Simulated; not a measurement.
**AlP: equation of state with PBE**

The system is AlP.

```xyz
2
Lattice="3.1191 0.0000 0.0000 0.0000 3.1191 0.0000 0.0000 0.0000 3.1191" Properties=species:S:1:pos:R:3 pbc="T T T"
Al    0.0000    0.0000    0.0000
P     1.5596    1.5596    1.5596
```

The cell was built by a generator and needn't be a form met in nature.

```
Program             : unnamed code
Task                : equation of state
Functional          : PBE
Potentials or basis : built-in PAW
Cutoff              : 420 eV
Density cutoff      : 1680 eV
k mesh              : 9 × 9 × 9
Occupations         : fermi-dirac, width 0.05 eV
Spin                : no spin polarisation
```

The equilibrium volume is 15.21 Å³/atom and the bulk modulus is 91 GPa. The pressure derivative of the bulk modulus is 3.7.

Energy against volume, from the lowest point:
| volume (Å³/atom) | energy (meV/atom) |
| --- | --- |
| 14.262 | 18.58 |
| 14.566 | 8.29 |
| 14.869 | 2.24 |
| 15.173 | 0.00 |
| 15.476 | 1.19 |
| 15.780 | 5.57 |
| 16.083 | 12.84 |

All runs of the series together: 3.1 s on 2 threads of Arm Neoverse V2, on a shared host.
